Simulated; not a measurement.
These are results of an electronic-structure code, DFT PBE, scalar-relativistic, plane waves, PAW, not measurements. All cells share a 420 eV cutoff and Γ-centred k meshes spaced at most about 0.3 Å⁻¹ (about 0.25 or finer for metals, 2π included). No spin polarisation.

Each guess is relaxed in cell and atoms at zero pressure, on a coarse mesh first where it starts far from rest and then on a converged one. The steps can't lower the symmetry of the start, but it can rise. Energies are static (0 K, no zero-point motion).

Two unrelaxed guesses for Be3AgS4:

A.

Space group I-43m (No. 217). a = 6.746 Å, b = 6.746 Å, c = 6.746 Å, α = 90.00°, β = 90.00°, γ = 90.00°
| atom | site | symmetry | x | y | z |
| --- | --- | --- | --- | --- | --- |
| Be | 6b | -42.m | 0.0000 | 0.0000 | 0.5000 |
| Ag | 2a | -43m | 0.0000 | 0.0000 | 0.0000 |
| S | 8c | .3m | 0.8465 | 0.1535 | 0.1535 |

B.

Space group Pm-3m (No. 221). a = 5.253 Å, b = 5.253 Å, c = 5.253 Å, α = 90.00°, β = 90.00°, γ = 90.00°
```tsv
atom	site	symmetry	x	y	z
Be	3c	4/mm.m	0.0000	0.5000	0.5000
Ag	1b	m-3m	0.5000	0.5000	0.5000
S	3d	4/mm.m	0.5000	0.0000	0.0000
S	1a	m-3m	0.0000	0.0000	0.0000
```

**Question.** Where do they end, and which end is lower?

**Answer.** B ends lower, by 193 meV/atom. A: I-43m at 19.2 Å³/atom → I-43m at 14.7 Å³/atom; B: Pm-3m at 18.1 Å³/atom → Pm-3m at 14.3 Å³/atom. Counting S atoms around Ag and Be (those within 1.25 times the shortest such distance or 1.15 times the sum of covalent radii, 1.27 where that leaves under three; a plus sign parts nearer from farther groups; the shortest distance is added where it exceeds 1.18 times the sum of covalent radii), the end of A has Be 8 from 2.6 Å, Ag 4+4 and the end of B has Be 4 from 2.4 Å, Ag 12+8 from 3.4 Å. End of A. Conventional cell: a = 6.179 Å. Be is surrounded by 4 S at 2.59 Å, 4 S at 2.79 Å, 2 Ag at 3.09 Å and 4 Be at 3.09 Å; Ag has 4 S at 2.38 Å, 4 S at 2.97 Å and 6 Be at 3.09 Å; S has 1 Ag at 2.38 Å, 3 Be at 2.59 Å, 3 Be at 2.79 Å, 1 Ag at 2.97 Å and 6 S at 3.13 Å. End of B. Conventional cell: a = 4.855 Å. Be is surrounded by 2 Ag at 2.43 Å and 4 S at 2.43 Å; Ag has 6 Be at 2.43 Å; around S on a site of symmetry 4/mmm lie 2 S at 2.43 Å and 4 Be at 2.43 Å; 1 more site not described.

Ends held by symmetry can be saddle points. Even the lowest of the cells shown lies +0.26 eV/atom against the elements. In Pm-3m, I-43m an odd number of electrons in the primitive cell allows no gap without spin; a larger cell or a magnetic state could open one. A magnetic state wasn't ruled out in cells without spin, among them Pm-3m, I-43m. Some candidate types were left out of the draw beforehand, so a known form may be missing.
